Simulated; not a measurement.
Input

```yaml
crystal:
  lattice:
    - [0.0, 3.690446181, 3.690446181]
    - [3.690446181, 0.0, 3.690446181]
    - [3.690446181, 3.690446181, 0.0]
  atoms:
    - { symbol: Bi, position: [0.125, 0.125, 0.125] }
    - { symbol: Bi, position: [0.875, 0.875, 0.875] }
hamiltonian:
  xc: rpbe
  pseudopotentials:
    kind: paw
    paw:
      Bi: "pseudopotentials/Bi.paw"
basis:
  ecutwfc: 420
  fft_grid_basis: typed
kpoints:
  mp_grid: { grid: [12, 12, 12], shift: [0, 0, 0] }
magnetization:
  spin_polarized: false
scf:
  occupations: { method: fermi_dirac, width: 0.1 }
output:
  write_density: true
  write_potential: true
  elf: true
  volumetric_format: npy
```

and its output:

```
Engine: dft, x86_64-unknown-linux-gnu
Pseudopotentials: kind: paw
Pseudopotential: Bi, paw, valence charge 15, recommended cutoff 420 eV (normal) 
Functional definition: RPBE
  parameter kappa = 0.804
  parameter beta = 0.06672455060314922
  exchange = rpbe_x(kappa = kappa, mu = beta*pi^2/3)
  correlation = pbe_c(beta = beta)
Crystal: 2 atoms, lattice volume = 100.523 Å³
Basis set: ecut = 420 eV, 1989 PW (Γ)
Bands: 19, of which v1, the nominal top of the filled ones, is band 15 counted from 1 (14 counted from 0)
Symmetry: 48 space group operations
Space group: Fd-3m (ITA 227), of the structure as read, at distance tolerance 4.6e-5 Å
k-points: 72 of 1728
Non-local potential: Bi, projectors of the file, l = 0: 2, l = 1: 2, l = 2: 2, l = 3: 2
PAW form: soft (Blöchl's): semilocal exchange-correlation on the pseudo side does not see the compensation charge
PAW frozen core: Bi, regenerated for the run's functional, and the local potential with it (the file was generated under x = pbe(κ = 0.804, μ = 0.2195149727645171), c = pbe(β = 0.06672455060314922))
PAW one-centre angular grid: Bi, 590 points (default); XC on 64 Gauss nodes
Initial density: superposition of atomic densities (neutral atoms: chi_scale 0, normalization atom), corrected by the library's trained network
Initial wavefunctions: pseudopotential atomic-orbital guess
Functional: x = rpbe, c = pbe(β = 0.06672455060314922)
SCF iter   1: F=—  HF=-24823.988865 eV  |F-HF|=—  |Δ(HF+E_count)|=         —  Δρ=2.02e-3  dr2=7.43e-3  ethr=1.77e-3  ⟨swp⟩=6.1  Hψ=7199  notcnv=0
SCF iter   2: F=—  HF=-24823.988200 eV  |F-HF|=—  |Δ(HF+E_count)|=   6.65e-4  Δρ=1.14e-3  dr2=3.55e-3  ethr=2.48e-5  ⟨swp⟩=2.0  Hψ=2606  notcnv=0
SCF iter   3: F=—  HF=-24823.988618 eV  |F-HF|=—  |Δ(HF+E_count)|=   4.18e-4  Δρ=4.05e-4  dr2=2.38e-4  ethr=1.18e-5  ⟨swp⟩=2.0  Hψ=1736  notcnv=0
SCF iter   4: F=—  HF=-24823.988690 eV  |F-HF|=—  |Δ(HF+E_count)|=   7.20e-5  Δρ=6.96e-5  dr2=6.04e-6  ethr=7.94e-7  ⟨swp⟩=2.0  Hψ=2455  notcnv=0
SCF iter   5: F=—  HF=-24823.988711 eV  |F-HF|=—  |Δ(HF+E_count)|=   2.07e-5  Δρ=1.89e-5  dr2=2.92e-7  ethr=2.01e-8  ⟨swp⟩=3.2  Hψ=2881  notcnv=0
SCF iter   6: F=-24823.988711 eV  HF=-24823.988711 eV  |F-HF|=1.10e-8  |Δ(HF+E_count)|=   6.55e-7  Δρ=1.28e-6  dr2=1.30e-9  ethr=3.33e-10  ⟨swp⟩=6.0  Hψ=5208  notcnv=0
SCF 1 converged in 6 iterations: F = -24823.988711 eV  dr2 = 1.30e-9
SCF converged after 6 iterations
Free energy (F): -24823.988711 eV
Harris-Foulkes:  -24823.988711 eV  (|F-HF|=1.10e-8)
Internal energy: -24823.956048 eV  (E = F + TS)
E sigma→0 (E₀):  -24823.972380 eV
Entropy (-TS):   -0.032663 eV (-16.332 meV/atom)
Fermi energy:    5.732002 eV
--- Per-component energies (eV) ---
  E_band       = -335.217429
  E_kinetic    = 602.585959
  E_local      = -3844.081684  (includes V_loc(G=0)·N_el)
  E_nonlocal   = 1118.164290
  E_hartree    = 1322.509902
  E_xc         = -301.568783
  E_vxc        = -285.978472  (∫ρ·V_xc dr)
  E_paw        = -21357.089107  (= ΣΔE_a)
  E_vpaw       = -570.924948  (= ΣTr[D̂ρ^β])
  E_aug_tail   = -0.000825  (compensation charges beyond the density's cutoff)
  E_ewald      = -2364.591585
  E_core_change = 0.115784  (= ΣΔE_core)
  E_smearing   = -0.032663  (= −TS)
  E_closure    = -0.000000  (closes the sum)
  Σ components = -24823.988711   (vs F -24823.988711, Δ=0.00e0)
--- Band table (eV; the first three rows and the last of 72) ---
  k-point 0: bands = ["-17.0730", "-17.0730", "-17.0730", "-17.0394", "-17.0394", "-16.9013", "-16.9013", "-16.8870", "-16.8870", "-16.8870", "-6.4581", "-2.2343", "4.4672", "4.4672", "4.4672", "6.6102", "6.6102", "6.6102", "9.2791"]
  k-point 1: bands = ["-17.0752", "-17.0752", "-17.0720", "-17.0364", "-17.0364", "-16.9057", "-16.9057", "-16.8882", "-16.8831", "-16.8831", "-6.4195", "-2.3241", "4.3951", "4.3965", "4.3965", "6.6800", "6.7101", "6.7101", "9.5402"]
  k-point 2: bands = ["-17.0798", "-17.0798", "-17.0692", "-17.0296", "-17.0296", "-16.9134", "-16.9134", "-16.8916", "-16.8770", "-16.8770", "-6.3070", "-2.5716", "4.1944", "4.2294", "4.2294", "6.9516", "6.9516", "6.9592", "10.1640"]
  k-point 71: bands = ["-17.1052", "-17.1052", "-17.0004", "-17.0004", "-16.9718", "-16.9718", "-16.9527", "-16.9527", "-16.8487", "-16.8487", "-4.7523", "-4.7523", "2.7567", "2.7567", "6.2613", "6.2613", "8.6164", "8.6164", "11.8429"]
```

Time and hardware: the run behind this (2 atoms in its input) took 4.5 s of wall time on 2 threads (processor not recorded). The program was a development build.
